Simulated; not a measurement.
SiO2 under strain — ¹⁷O NMR of the central transition

Cell: a computed structure from the Materials Project (it need not be an observed phase), relaxed with PBE at fixed cell and then changed (z stretched by 3 %).

```
Si O
1.0
     7.08175    0.00000    0.00000
     0.00000    7.08175    0.00000
     0.00000    0.00000    7.29420
Si O
8 16
Direct
  0.97713 0.52287 0.47713
  0.52287 0.47713 0.97713
  0.47713 0.97713 0.52287
  0.02287 0.02287 0.02287
  0.71418 0.78582 0.21418
  0.78582 0.21418 0.71418
  0.21418 0.71418 0.78582
  0.28582 0.28582 0.28582
  0.86072 0.33283 0.53261
  0.36072 0.16717 0.46739
  0.13928 0.83283 0.96739
  0.16717 0.46739 0.36072
  0.96739 0.13928 0.83283
  0.46739 0.36072 0.16717
  0.33283 0.53261 0.86072
  0.53261 0.86072 0.33283
  0.15419 0.15419 0.15419
  0.34581 0.84581 0.65419
  0.65419 0.34581 0.84581
  0.84581 0.65419 0.34581
  0.63928 0.66717 0.03261
  0.03261 0.63928 0.66717
  0.66717 0.03261 0.63928
  0.83283 0.96739 0.13928
```

Sites (sets of like atoms) are named by element and the number of their first atom in this list.

All values are calculated (DFT, PBE, plane waves and PAW (field gradients read without the response of the frozen cores, which leaves them typically 4 to 6 % off), scalar-relativistic, 420 eV cutoff, Γ-centred 3×3×3 k-points, Fermi–Dirac smearing 0.02 eV), not measured.

¹⁷O has I = 5/2 and Q = -25.58 mb (Pyykkö 2018); at 14.1 T its Larmor frequency is ν₀ = 81.4 MHz. Only the quadrupole interaction is simulated: positions count from each site's isotropic chemical shift, and J coupling is left out, as are shift anisotropy and dipolar coupling, which fast spinning averages.

**Question.** Simulate the second-order pattern (fast magic-angle spinning, Gaussian broadening 0.3 kHz) of site O12 (2 Si at 1.63–1.64 Å, angle 142°).

**Answer.** The calculation gives C_Q = -6.25 MHz and η = 0.23, so ν_Q = 0.937 MHz and the centre of gravity lies at -35.9 ppm (-2.93 kHz).

offset (kHz), height and a bar:
```
   -7.577          0 
   -7.339          2 #
   -7.101          7 ##
   -6.863          8 ##
   -6.625          8 ##
   -6.387          8 ##
   -6.149          8 ###
   -5.911          9 ###
   -5.673          9 ###
   -5.435          9 ###
   -5.197         13 ####
   -4.959         33 ##########
   -4.721         49 ###############
   -4.483         63 ###################
   -4.245         88 ##########################
   -4.007         83 #########################
   -3.769         67 ####################
   -3.531         61 ##################
   -3.293         58 #################
   -3.055         57 #################
   -2.817         57 #################
   -2.579         59 ##################
   -2.341         62 ##################
   -2.103         67 ####################
   -1.865         79 ########################
   -1.627        100 ##############################
   -1.390         92 ############################
   -1.152         73 ######################
   -0.914         62 ###################
   -0.676         40 ############
   -0.438          7 ##
   -0.200          0
```

At O12 V_zz runs parallel to the line that joins its two neighbours (within 1°).

The atoms aren't relaxed in the changed cell (largest force 0.8 eV/Å).

The run took 30 s of wall time (30 s of CPU time) and 0.65 GiB at its peak, on 1 thread of Intel Xeon Platinum 8259CL CPU @ 2.50GHz (Skylake/Cascade Lake) (x86_64; 16 cores open to the job, memory cap 3.0 GiB, no GPU), a shared host with a load of 0.3 a core.
